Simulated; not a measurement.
## Calculated 17O NMR of the central transition for GaAsO₄

Cell: a diffraction structure from the COD whose atoms were relaxed with PBE, the cell held.

Space group P3_121 (No. 152); a = 5.0400, c = 11.4080 Å, γ = 120.00°.

```csv
site,Wyckoff,site symmetry,x,y,z
Ga,3a,.2.,0.4490,0.0000,0.3333
As,3b,.2.,0.4486,0.0000,0.8333
O7,6c,1,0.3934,0.3191,0.3811
O13,6c,1,0.3943,0.2968,0.8703
```

One atom of each set is listed.

Level of theory: DFT, PBEsol, plane waves and PAW, scalar-relativistic, 420 eV cutoff, Γ-centred 5×5×2 k-points, Fermi–Dirac smearing 0.02 eV.

17O has I = 5/2 and Q = -25.58 mb (Pyykkö 2018); at 21.1 T its Larmor frequency is ν₀ = 121.8 MHz. Only the quadrupole interaction is simulated: positions count from each site's isotropic chemical shift, and J coupling is left out, as are shift anisotropy and dipolar coupling, which fast spinning averages.

**Question.** Simulate the second-order pattern (fast magic-angle spinning, Gaussian broadening 0.5 kHz) of site O13 (1 As at 1.70 Å, 1 Ga at 1.86 Å, angle 127°).

**Answer.** The calculation gives C_Q = -8.61 MHz and η = 0.49, so ν_Q = 1.29 MHz and the centre of gravity lies at -32.3 ppm (-3.94 kHz).

(offset (kHz), height): (-9.95, 0), (-9.63, 2), (-9.30, 7), (-8.97, 9), (-8.64, 9), (-8.31, 10), (-7.99, 10), (-7.66, 14), (-7.33, 25), (-7.00, 33), (-6.67, 36), (-6.34, 39), (-6.02, 44), (-5.69, 54), (-5.36, 83), (-5.03, 100), (-4.70, 84), (-4.38, 75), (-4.05, 73), (-3.72, 75), (-3.39, 81), (-3.06, 95), (-2.74, 95), (-2.41, 77), (-2.08, 65), (-1.75, 58), (-1.42, 54), (-1.10, 50), (-0.77, 45), (-0.44, 30), (-0.11, 7), (0.22, 0)

At O13 V_zz points along the shorter of its two bonds, to As (within 12°).

Hardware: 1 thread of Intel Xeon 6975P-C (Granite Rapids) (x86_64; 16 cores open to the job, memory cap 2.5 GiB, no GPU), a shared host with a load of 0.4 a core. Wall time 23 s, CPU time 21 s, peak memory 0.63 GiB.
